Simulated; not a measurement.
What a trial cell of RbLi4Ga relaxes into

The calculation used DFT PBE, scalar-relativistic, plane waves, PAW. Cutoff 420 eV, Γ-centred k mesh, Gaussian smearing, no spin polarisation in the final step.

RbLi4Ga was placed on the zircon structure type (I4_1/amd, No. 141), with Rb in place of Zr, Ga in place of Si, Li in place of O, at a guessed volume.

```
CELL_PARAMETERS angstrom
-4.06674 4.06674 3.68272
4.06674 -4.06674 3.68272
4.06674 4.06674 -3.68272
ATOMIC_POSITIONS crystal
Rb 0.75000 0.25000 0.50000
Rb 0.00000 0.00000 0.00000
Li 0.13680 0.32110 0.81570
Li 0.07110 0.75540 0.68430
Li 0.50540 0.32110 0.18430
Li 0.07110 0.38680 0.31570
Li 0.61320 0.92890 0.68430
Li 0.67890 0.86320 0.18430
Li 0.24460 0.92890 0.31570
Li 0.67890 0.49460 0.81570
Ga 0.25000 0.75000 0.50000
Ga 0.50000 0.50000 0.00000
```

Steps on the 4×4×4 mesh (12 atoms). 12 of 28 steps are shown, and the free energy counts from the last. Trial steps that were taken back and renewals of the plane-wave basis can be among the rows.

| step | ΔF (meV/atom) | V (Å³/atom) | P (GPa) | largest force component (eV/Å) |
| --- | --- | --- | --- | --- |
| 1 | 1064.9 | 20.30 | 15.49 | 1.727 |
| 3 | 650.6 | 26.08 | 5.69 | 0.406 |
| 6 | 475.7 | 34.88 | -0.47 | 0.217 |
| 8 | 349.1 | 34.78 | -2.03 | 0.499 |
| 11 | 207.2 | 31.08 | -0.12 | 0.124 |
| 13 | 188.6 | 30.58 | 0.44 | 0.145 |
| 16 | 132.6 | 29.13 | 0.39 | 0.261 |
| 18 | 83.8 | 27.72 | 0.02 | 0.116 |
| 21 | 46.6 | 27.46 | 1.20 | 0.015 |
| 23 | 24.6 | 28.40 | 0.81 | 0.041 |
| 26 | 1.1 | 30.40 | 0.06 | 0.006 |
| 28 | 0.0 | 30.61 | 0.06 | 0.015 |

A final relaxation ran on a 8×8×8 mesh. The relaxed crystal, I4_1/amd (No. 141):

Space group I4_1/amd:1 (No. 141). a = 7.940 Å, b = 7.940 Å, c = 11.747 Å, α = 90.00°, β = 90.00°, γ = 90.00°
| atom | site | symmetry | x | y | z |
| --- | --- | --- | --- | --- | --- |
| Rb | 4a | -4m2 | 0.0000 | 0.5000 | 0.2500 |
| Li | 16h | .m. | 0.5000 | 0.1775 | 0.0320 |
| Ga | 4b | -4m2 | 0.5000 | 0.0000 | 0.2500 |

| Quantity | Value |
| --- | --- |
| Volume per atom | 30.86 Å³ |
| Density | 1.64 g/cm³ |
| Energy over the elements | 0.12 eV/atom |
| Gap on the 8×8×8 mesh | 0 eV (a metal) |

Energies over the elements count from the elements' standard structures at the same level, with no empirical corrections.

The final run used a 8×8×8 mesh on its 12-atom cell and 0.10 eV smearing. For metals, differences of a few meV/atom aren't resolved.

Symmetry constrained the relaxation, so the result can be a saddle point.

Cost: 3 runs of about 8.7 core-minutes in all, on Arm Neoverse V2 (shared hosts).